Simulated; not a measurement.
**Energy ranking of As2S structures**

Theory: DFT PBE, scalar-relativistic, plane waves, PAW. Settings: cutoff 420 eV, Γ-centred meshes spaced at most about 0.3 Å⁻¹, and about 0.25 Å⁻¹ or finer for metals (2π included), Gaussian smearing. No spin polarisation.

Formation energies are uncorrected and refer to the elements' standard structures at the same level.

These are static total energies at zero pressure. Larger cells and other orderings weren't all tried, so the list isn't exhaustive. Weakly bound directions are ill-defined at this level, which has no dispersion term (P2_1), and this can change margins and order among such cells. The reference forms of As and S are held partly by dispersion forces, which this level lacks.

Invented guesses were relaxed alike, and ends that match in structure were merged. ΔE counts from the first row. Coordination counts S atoms around As (those within 1.25 times the shortest such distance or 1.15 times the sum of covalent radii; the shortest distance is added where it is long for a bond; a slash parts the counts of unlike sites). The ends were matched against large subsets of the Crystallography Open Database and the Materials Project, so a missing match doesn't prove that a structure is unreported.

```tsv
#	reached from	type and space group	atoms	Å³/atom	coordination	ΔE (meV/atom)	gap on mesh (eV)	in databases
1	a relaxed cell, shaken at random and relaxed again	P2_1 (No. 4)	6	25.8	As 1	0	0.06	no match
2	Bi2Pt type (P-3m1)	anti-cadmium iodide, P-3m1 (No. 164)	3	19.6	As 3 from 2.7 Å	93	0.00	no match
3	Hg2Rh type (P4/mmm)	P4/mmm (No. 123)	3	21.1	As 4 from 2.9 Å	362	0.00	no match
4	SiPt2 type (I4/mmm)	I4/mmm (No. 139)	3	21.2	As 4 from 2.9 Å	400	0.00	no match
5	TmSi2 type (P6/mmm)	P6/mmm (No. 191)	3	18.8	As 6 from 3.1 Å	449	0.00	no match
6	InCu2 type (P6_3/mmc)	P6_3/mmc (No. 194)	6	18.5	As 5 from 2.7 Å/6 from 3.1 Å	493	0.00	no match
7	In2Pt type (Fm-3m)	anti-fluorite, Fm-3m (No. 225)	3	20.9	As 4 from 2.7 Å	671	0.00	no match
8	ZrNi2 type (Fd-3m)	Fd-3m (No. 227)	6	19.2	As 6 from 3.2 Å	682	0.00	no match
```

The lowest: Space group P2_1 (No. 4), monoclinic, a = 3.871 Å, b = 8.352 Å, c = 5.096 Å, β = 110.2°. As on its first site is surrounded by 1 S at 2.34 Å and 2 As at 2.55–2.58 Å; around As on its second site lie 1 S at 2.28 Å and 2 As at 2.55–2.58 Å; S is surrounded by 2 As at 2.28–2.34 Å. Its energy over the elements is +0.075 eV/atom. It can't be a ground state, since the elements alone are lower. An observed structure of this formula, if there is one, may be missing.

```
As S
1.0
     3.87060    0.00000    0.00000
     0.00000    8.35244    0.00000
    -1.75847    0.00000    4.78344
As S
4 2
Direct
  0.01885 0.70599 0.53524
  0.98115 0.20599 0.46475
  0.57097 0.03535 0.65219
  0.42903 0.53535 0.34781
  0.25699 0.50870 0.87546
  0.74301 0.00870 0.12454
```

The second: Space group P-3m1 (No. 164), trigonal, a = 3.787 Å, c = 4.729 Å. As has 3 As at 2.61 Å and 3 S at 2.74 Å; S has 6 As at 2.74 Å. Counting S atoms around As, the first has As 1 and the second has As 3 from 2.7 Å. The first holds As–As chains (shortest 2.55 Å); the second holds As–As nets (shortest 2.61 Å). Shaken at random and relaxed again, row 3 falls into row 1, 0.36 eV/atom lower, so it is a saddle point or a shallow minimum. Cells without such a test can be saddle points.

```cif
data_structure
_symmetry_space_group_name_H-M 'P-3m1'
_symmetry_Int_Tables_number 164
_cell_length_a 3.7870
_cell_length_b 3.7870
_cell_length_c 4.7285
_cell_angle_alpha 90.000
_cell_angle_beta 90.000
_cell_angle_gamma 120.000
_cell_volume 58.73
loop_
_atom_site_label
_atom_site_type_symbol
_atom_site_symmetry_multiplicity
_atom_site_Wyckoff_symbol
_atom_site_fract_x
_atom_site_fract_y
_atom_site_fract_z
_atom_site_occupancy
As1 As 2 d 0.33333 0.66667 0.34946 1
S1 S 1 a 0.00000 0.00000 0.00000 1
```

Some structure types and database cells were kept out of the candidates from the start, so a known form may be missing.
